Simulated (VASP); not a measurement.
# Al₂Au: self-consistent run

Al₂Au, Imm2 (no. 44), 3 atoms in the cell. LDA, spin-orbit coupling; PAW potentials Au, Al (LDA set).

The cell is changed on purpose: last atom moved by 0.04 Å along z, cell strained by +1.5% along z.

What the run is for: all.

## Input

INCAR:
```
GGA = CA ; LSORBIT = True
MAGMOM = 0 0 0 0 0 0 0 0 0 ; LORBIT = 11
ISMEAR = 1 ; SIGMA = 0.05
LWAVE = False ; LCHARG = False
ISIF = 2 ; PREC = Accurate
LASPH = True ; LREAL = False
ALGO = Normal ; EDIFF = 1E-8
NELM = 200 ; GGA_COMPAT = False
ENCUT = 540 ; LMAXMIX = 4
KPAR = 4
```

KPOINTS:
```
Automatic mesh
0
Gamma
  15 15 15
  0 0 0
```

POSCAR:
```
Al2Au
1.0
    0.0000000000      3.0000000000      3.0450000000
    3.0000000000      0.0000000000      3.0450000000
    3.0000000000      3.0000000000      0.0000000000
Au Al
1 2
Direct
    0.0000000000      0.0000000000      0.0000000000
    0.7500000000      0.7500000000      0.7500000000
    0.2566666700      0.2566666700      0.2433333300
```

Commands:
```
cat potpaw_LDA.64/Au/POTCAR potpaw_LDA.64/Al/POTCAR > POTCAR
mpirun -np 4 vasp_ncl > vasp.out
```

## Result

- Pressure (GPa): -4.49
- Magnetisation (muB): 0.000, 0.000, 0.000
- Gap on the mesh (eV): 0.000
- Fermi level (eV): 7.433

The largest force is 0.193 eV/A.

VASP 6.6.1 took 280 s on 4 cores (Intel Xeon 6975P-C (Granite Rapids)), a shared host.
